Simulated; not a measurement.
A series in volume per atom on RaS

Results calculated with an electronic-structure code, not measured. Plane-wave density functional theory, PAW datasets, Gaussian smearing 0.05 eV: one cell in which all forces lie under 0.002 eV/angstrom; stress (xx yy zz yz xz xy) and pressure positive in compression; site moments are of spin alone; formation energy from the elements run alike, uncorrected.

Cell of the first row (space group F-43m, No. 216):
```
RaS
1.0
      0.0000     3.5211     3.5211
      3.5211     0.0000     3.5211
      3.5211     3.5211     0.0000
Ra S
1 1
Direct
  0.00000 0.00000 0.00000
  0.25000 0.25000 0.25000
```

Settings of every row: paw set soft_2; functional PBEsol; spin treatment none; moment partition spheres; spin axis none; wave cutoff 600 eV; k mesh 8x8x8; SCF start atoms; lower state search light; symmetry use detected.

Atom first moment, atom hubbard u: 0 on all atoms.

Limits: formation energy without spin-orbit coupling on heavy elements; the cell comes from a prototype or a list of computed structures and needn't be the stable phase.

| row | volume per atom (Å³) | formation energy (eV per atom) | pressure (GPa) | energy above relaxed cell (meV per atom) |
| --- | --- | --- | --- | --- |
| 1 | 43.654 | -1.7001 | 1.217 | 6.65 |
| 2 | 44.564 | -1.7052 | 0.576 | 1.6 |
| 3 | 45.473 | -1.7068 | -0.003 | 0 |
| 4 | 45.969 | -1.7063 | -0.294 | 0.46 |
| 5 | 46.383 | -1.7052 | -0.526 | 1.53 |
| 6 | 47.292 | -1.7009 | -0.998 | 5.88 |
| 7 | 48.388 | -1.6923 | -1.507 | 14.48 |
| 8 | 50.935 | ? | ? | ? |
| 9 | 51.893 | -1.6446 | -2.770 | 62.2 |

Question: what formation energy and pressure should row 8 give?

Worked fit of formation energy. Take u = (V_r/V)^(2/3) − 1 with V_r = 46.176 Å³ an atom, which is twice the finite (Eulerian) strain; such expansions in the strain, on which the Birch-Murnaghan equation of state is built, carry the rest volume and the bulk modulus. The shown rows have u = 0.03815, 0.02397, 0.01028, 0.003, -0.00298, -0.01579, -0.03071, -0.07487. Least squares give formation energy = −1.70584 − 0.1772 × u + 8.56 × u² eV per atom; a straight line predicts inner rows, each left out in turn, worse (root mean square 0.0091 against 3.7e-05 eV per atom). All shown rows lie on it to the printed digit. The withheld row has u = -0.0633, so the fit gives −1.70584 − 0.1772 × (-0.0633) + 8.56 × (-0.0633)² = -1.6603 eV per atom.

The calculation gave -1.6603 eV per atom. The fit meets it to the printed digit.

Worked fit of pressure. Take u = (V_r/V)^(2/3) − 1 with V_r = 46.176 Å³ an atom, which is twice the finite (Eulerian) strain; such expansions in the strain, on which the Birch-Murnaghan equation of state is built, carry the rest volume and the bulk modulus. The shown rows have u = 0.03815, 0.02397, 0.01028, 0.003, -0.00298, -0.01579, -0.03071, -0.07487. Least squares give pressure = −0.4115 + 38.725 × u + 101.36 × u² + 65.2 × u³ GPa; a parabola predicts inner rows, each left out in turn, worse (root mean square 0.0027 against 0.00033 GPa). All shown rows lie on it to the printed digit. The pressure vanishes at u = 0.0103, or V = 45.47 Å³ an atom, and there the bulk modulus at fixed shape and fractions is B = −V dP/dV = (2/3)(1 + u) dP/du = 27.5 GPa. The withheld row has u = -0.0633, so the fit gives −0.4115 + 38.725 × (-0.0633) + 101.36 × (-0.0633)² + 65.2 × (-0.0633)³ = -2.473 GPa.

The calculation gave -2.474 GPa. The fit lies 0.001 GPa (0.025 % of the column's range) above it, one unit of the last digit.

The other values of row 8: energy above relaxed cell 46.5 meV per atom.

Time and hardware: 9 timed runs behind this (PBEsol single point; inputs of 2 atoms) took 1.9 to 3 s of wall time each (median 2 s), on 4 threads (processor not recorded). The program was a development build.
